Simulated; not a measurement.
**NaAlO2: a single-point run**

Wanted: a converged single-point run for NaAlO2, and a check of what comes out. The structure is shown as the input types it. The cell is built on a prototype (ordering on rocksalt) and needn't be the phase found in nature.

Computed with an electronic-structure code (density functional or hybrid calculation with the settings of its input, plane waves (as first typed), unless a step's input says otherwise).

## (1) The system as given

The structure is trigonal, space group R-3m (No. 166). The conventional cell has a = 2.865 Å, b = 2.865 Å, c = 15.841 Å, α = 90.00°, β = 90.00°, γ = 120.00°. Na (site symmetry -3m) has 6 O at 2.33 Å as nearest neighbours. Al (site symmetry -3m) is surrounded by 6 O at 1.93 Å. O (site symmetry 3m) has 3 Al at 1.93 Å and 3 Na at 2.33 Å as nearest neighbours.

The cell carries a charge of -0.05 e.

Structure file:

```
Na Al O
1.0
     1.43263    0.82713    5.28048
    -1.43263    0.82713    5.28048
     0.00000   -1.65426    5.28048
Na Al O
1 1 2
Cartesian
  1.4326 0.8271 5.2805
  0.0000 0.0000 7.9207
  0.0000 0.0000 3.6407
  0.0000 0.0000 12.2008
```

## (2) Running it

The input, input.yaml:

```yaml
crystal:
  lattice:
    - [1.4326273689, 0.8271277971, 5.280483565]
    - [-1.4326273689, 0.8271277971, 5.280483565]
    - [0.0, -1.6542555941, 5.280483565]
  atoms:
    - { symbol: Na, position: [1.0, 0.0, 0.0] }
    - { symbol: Al, position: [0.5, 0.5, 0.5] }
    - { symbol: O, position: [0.2298195268, 0.2298195268, 0.2298195268] }
    - { symbol: O, position: [0.7701804732, 0.7701804732, 0.7701804732] }
kpoints:
  mp_grid: { grid: [8, 8, 8] }
hamiltonian:
  xc: pbe
scf:
  occupations: { method: fixed }
  n_extra_bands: 5
  max_iter: 74
output:
  forces: true
  stress: true
  eigenvalues: true
total_charge: -0.05
```

On the command line:

```console
dft run input.yaml --threads 4 --pin off --max-ram 3686MiB --backend cpu --events-out ev --progress --plain --runs-dir out
```

**Question.** How will this run end, and is anything wrong with its input?

Nothing was computed: the input was turned down at the start. It says: «inconsistent input (total_charge, scf.occupations.method): -0.05 gives a fractional electron count (24.050) which fixed/explicit occupations and the σ = 0 step fill (a smearing width below the step floor) cannot realise ...»

The typed charge leaves an electron count that fixed occupations can't fill in whole bands.

Remedy: remove the charge, or use smearing if the charged cell is meant.

The run behind this (4 atoms in its input) lasted 0.03 s of wall time on 4 threads (processor not recorded). The program was a development build.
